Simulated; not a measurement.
## SnCl2 (CdI2 type): gap against strain (isotropic on every length)

SnCl2 in the CdI2 structure, relaxed with r2SCAN+rVV10 in a plane-wave code, then strained (isotropic on every length; changes of length per length, axes as in the cell below) with the atoms relaxed again within the symmetry that is left. The symmetry is P-3m1 (No. 164, trigonal); a = 4.230 Å, c = 5.734 Å in the conventional setting, 29.62 Å³ an atom. Sn has 6 Cl at 2.86 Å; Cl has 3 Sn at 2.86 Å. The calculation is spin-unpolarised, and the structure need not be a phase that has been made.

```yaml
crystal:
  lattice:
    - [4.23027, 0.00000, 0.00000]
    - [-2.11514, 3.66353, 0.00000]
    - [0.00000, 0.00000, 5.73427]
  atoms:
    - { symbol: Sn, position: [0.00000, 0.00000, 0.00000] }
    - { symbol: Cl, position: [0.33333, 0.66667, 0.25955] }
    - { symbol: Cl, position: [0.66667, 0.33333, 0.74045] }
```

Gaps are the least over each mesh (PBE 12×12×4, r2SCAN 12×12×4 when unstrained) and the special points, which keep their unstrained names.

```
strain (%)  gap, PBE (eV)  gap, r2SCAN (eV)  edges, r2SCAN
      -0.5          2.037             2.288          H → A
       0.0          2.045             2.295          H → A
     +1.43          2.064             2.313          H → A
```

Q: Estimate the row for a strain of +0.61 %.

A:
```
strain (%)  gap, PBE (eV)  gap, r2SCAN (eV)  edges, r2SCAN
     +0.61          2.053             2.303          H → A
```

Between zero and the nearest strains the slope of the r2SCAN gap against strain is +0.014 eV per percent for negative and +0.013 for positive strain.

Spin-orbit coupling is left out, which matters wherever the heavy atoms make up the band edges.

Wall time of the runs with 3 atoms in the input: PBE single point (4 runs), 3.3 to 12 s each; r2SCAN single point (4 runs), 7.9 to 24 s each. They ran on 2 to 4 threads (processor not recorded). Launch command of the longest: `dft run input.yaml --threads 2 --pin off --max-ram 2211MiB --backend cpu --events-out ev --progress --plain --runs-dir out`. The times give a sense of scale, and aren't a controlled comparison. The program was a development build.
